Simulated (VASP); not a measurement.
Write the native input for VASP 6.6.1 that does the following.

| Property | Result |
| --- | --- |
| Task | band structure |
| Functional | PBE |
| Potentials or basis | VASP PAW PBE potentials, release 64 (Mn_pv, S_h) |
| Cutoff | 900 eV |
| k mesh | 6 × 6 × 6 |
| Occupations | fermi-dirac, width 0.05 eV |
| Spin | collinear spin, ferromagnetic start |
| Starting moments | [4.0, 0.0, 0.0] μB |
| Further INCAR settings | ALGO = Fast; EDIFF = 1e-06; NBANDS = 24 |

Crystal: MnS2.

```
Mn S
1.0
     0.00000    2.85215    2.85215
     2.85215    0.00000    2.85215
     2.85215    2.85215    0.00000
Mn S
1 2
Cartesian
  0.0000 0.0000 0.0000
  1.4261 1.4261 1.4261
  4.2782 4.2782 4.2782
```

Measurements of this composition are mostly on another form, of space group No. 205.

These files were run (other wordings do the same):

POSCAR

```
MnS2
1.0
    0.0000000000      2.8521457500      2.8521457500
    2.8521457500      0.0000000000      2.8521457500
    2.8521457500      2.8521457500      0.0000000000
Mn S
1 2
Direct
    0.0000000000      0.0000000000      0.0000000000
    0.2500000000      0.2500000000      0.2500000000
    0.7500000000      0.7500000000      0.7500000000
```

INCAR.step1

```
SYSTEM = MnS2
ALGO = Fast ; EDIFF = 1E-6
ENCUT = 900 ; GGA = PE
ISIF = 2 ; ISMEAR = -1
ISPIN = 2 ; LASPH = .TRUE.
LCHARG = .TRUE. ; LMAXMIX = 4
LORBIT = 11 ; LREAL = .FALSE.
LWAVE = .FALSE. ; MAGMOM = 4 0 0
NBANDS = 24 ; NELM = 150
PREC = Accurate ; SIGMA = 0.05
```

KPOINTS.step1

```
k-points
0
G
  6 6 6
  0 0 0
```

INCAR.step2

```
SYSTEM = MnS2
ALGO = Fast ; EDIFF = 1E-6
ENCUT = 900 ; GGA = PE
ICHARG = 11 ; ISIF = 2
ISMEAR = 0 ; ISPIN = 2
LASPH = .TRUE. ; LCHARG = .FALSE.
LMAXMIX = 4 ; LORBIT = 11
LREAL = .FALSE. ; LWAVE = .FALSE.
MAGMOM = 4 0 0 ; NBANDS = 24
NELM = 150 ; PREC = Accurate
SIGMA = 0.05
```

KPOINTS.step2

```
path GXWKGLUWLK,UX
10
line-mode
reciprocal
 0.0000000000  0.0000000000  0.0000000000  G
 0.5000000000  0.0000000000  0.5000000000  X

 0.5000000000  0.0000000000  0.5000000000  X
 0.5000000000  0.2500000000  0.7500000000  W

 0.5000000000  0.2500000000  0.7500000000  W
 0.3750000000  0.3750000000  0.7500000000  K

 0.3750000000  0.3750000000  0.7500000000  K
 0.0000000000  0.0000000000  0.0000000000  G

 0.0000000000  0.0000000000  0.0000000000  G
 0.5000000000  0.5000000000  0.5000000000  L

 0.5000000000  0.5000000000  0.5000000000  L
 0.6250000000  0.2500000000  0.6250000000  U

 0.6250000000  0.2500000000  0.6250000000  U
 0.5000000000  0.2500000000  0.7500000000  W

 0.5000000000  0.2500000000  0.7500000000  W
 0.5000000000  0.5000000000  0.5000000000  L

 0.5000000000  0.5000000000  0.5000000000  L
 0.3750000000  0.3750000000  0.7500000000  K

 0.6250000000  0.2500000000  0.6250000000  U
 0.5000000000  0.0000000000  0.5000000000  X
```

Potentials or basis: VASP PAW PBE potentials, release 64 (Mn_pv, S_h).

Launch:

```bash
$ cat potpaw_PBE.64/Mn_pv/POTCAR potpaw_PBE.64/S_h/POTCAR > POTCAR
$ cp INCAR.step1 INCAR
$ cp KPOINTS.step1 KPOINTS
$ mpirun -np 1 vasp_std > vasp.out
$ cp INCAR.step2 INCAR
$ cp KPOINTS.step2 KPOINTS
$ mpirun -np 1 vasp_std > vasp.out
```

Results of the run:

| Item | Value |
| --- | --- |
| Band gap along the path | none (metal or under the smearing width) |
| Net moment | 2.16 μB per cell |

Caveat: the log is that of the step along the path at fixed density, whose energy, stress, charges and moments have no meaning; a cell with one magnetic atom can't hold antiferromagnetic order, which such compounds often take; semilocal functionals often make such compounds metallic where correlation or magnetic order opens a gap, which also shifts bond lengths.

Run time: 5.5 min on 1 thread of AMD EPYC 7R13 Processor (Zen 3) (shared host), peak memory 0.49 GiB.
